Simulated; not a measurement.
Elements on the sites of an ideal rock salt lattice, at a guessed lattice constant:

```xyz
24
Lattice="-4.3718 -4.3718 0.0000 0.0000 4.3718 4.3718 -4.3718 4.3718 -4.3718" Properties=species:S:1:pos:R:3 pbc="T T T"
C    -4.3718    4.3718   -2.1859
C    -6.5577    2.1859   -2.1859
C    -4.3718    2.1859    0.0000
C    -2.1859    4.3718    0.0000
C    -2.1859    2.1859    2.1859
C    -4.3718    0.0000    2.1859
C    -4.3718    6.5577    0.0000
C    -6.5577    4.3718    0.0000
C    -4.3718    0.0000   -2.1859
C    -2.1859    2.1859   -2.1859
C    -2.1859    0.0000    0.0000
C    -4.3718   -2.1859    0.0000
Ti   -6.5577    0.0000   -2.1859
Ti   -4.3718    0.0000    0.0000
Ti   -4.3718    2.1859    2.1859
Ti   -2.1859    4.3718    2.1859
Cr    0.0000    0.0000    0.0000
Cr   -4.3718    2.1859   -2.1859
Cr   -6.5577    2.1859    0.0000
Cr   -4.3718    4.3718    0.0000
W    -2.1859   -2.1859    0.0000
W    -2.1859    2.1859    0.0000
W    -2.1859    0.0000    2.1859
W     0.0000    2.1859    2.1859
```

Cell and atoms were relaxed without symmetry on coarser meshes and computed once more. All numbers below come from DFT PBE, scalar-relativistic, plane waves, PAW.

Cutoff 420 eV; k points 6×6×5 on the computed 24-atom cell (Γ-centred); Gaussian smearing, width 0.10 eV; collinear spin from starting moments 0 0 0 0 0 0 0 0 0 0 0 0 0 0 0 0 1.38 -1.54 1.48 -1.49 0 0 0 0 μB.

The relaxation ran on 3×3×2 (shifted) k points with a smearing of 0.1 eV, from sites shaken by 0.02 Å.

Question: What does the relaxation give?

Answer: A volume of 9.80 Å³/atom and no gap on the mesh. It lies 0.19 eV/atom below the elements' standard states (static lattices, no corrections for gases). The atoms leave their sites by 0.05 Å (root mean square) and 0.09 Å at most, and the cell stretches by up to 0.2 % at fixed volume. One magnetic start was tried.

```
CELL_PARAMETERS angstrom
-4.27263 -4.27411 -0.00385
-0.00725 4.28522 4.29036
-4.27878 4.27641 -4.27430
ATOMIC_POSITIONS crystal
C 0.16770 0.33072 0.82971
C 0.66386 0.33600 0.82519
C 0.49588 0.49799 0.50945
C 0.00254 0.50251 0.50473
C 0.33351 0.66735 0.16870
C 0.83404 0.66928 0.16510
C 0.16096 0.83624 0.82756
C 0.66991 0.83162 0.82871
C 0.49308 0.99573 0.50692
C 0.00140 0.99913 0.50360
C 0.33064 0.16520 0.16581
C 0.83175 0.16450 0.16328
Ti 0.83240 0.16247 0.67081
Ti 0.66303 0.33092 0.34163
Ti 0.66619 0.83294 0.33439
Ti 0.16500 0.83290 0.33880
Cr 0.00441 0.00108 0.00590
Cr 0.32470 0.16016 0.66843
Cr 0.84355 0.67508 0.65814
Cr 0.33464 0.66631 0.65527
W 0.48786 0.99382 0.99932
W 0.16501 0.33094 0.33515
W 0.50363 0.50642 0.98836
W 0.00421 0.50739 0.99561
```

The final mesh leaves forces up to 0.11 eV/Å and stresses up to 0.3 GPa: the relaxation ran on a coarser mesh, so the cell's shape, its bonds and its energy belong partly to that mesh.

Spin-orbit coupling is left out, which matters for the bands of heavy elements.

Cost: 2 runs of about 68 core-minutes in all (earlier runs that led there not counted), on Intel Xeon Platinum 8259CL (Skylake/Cascade Lake) (shared hosts).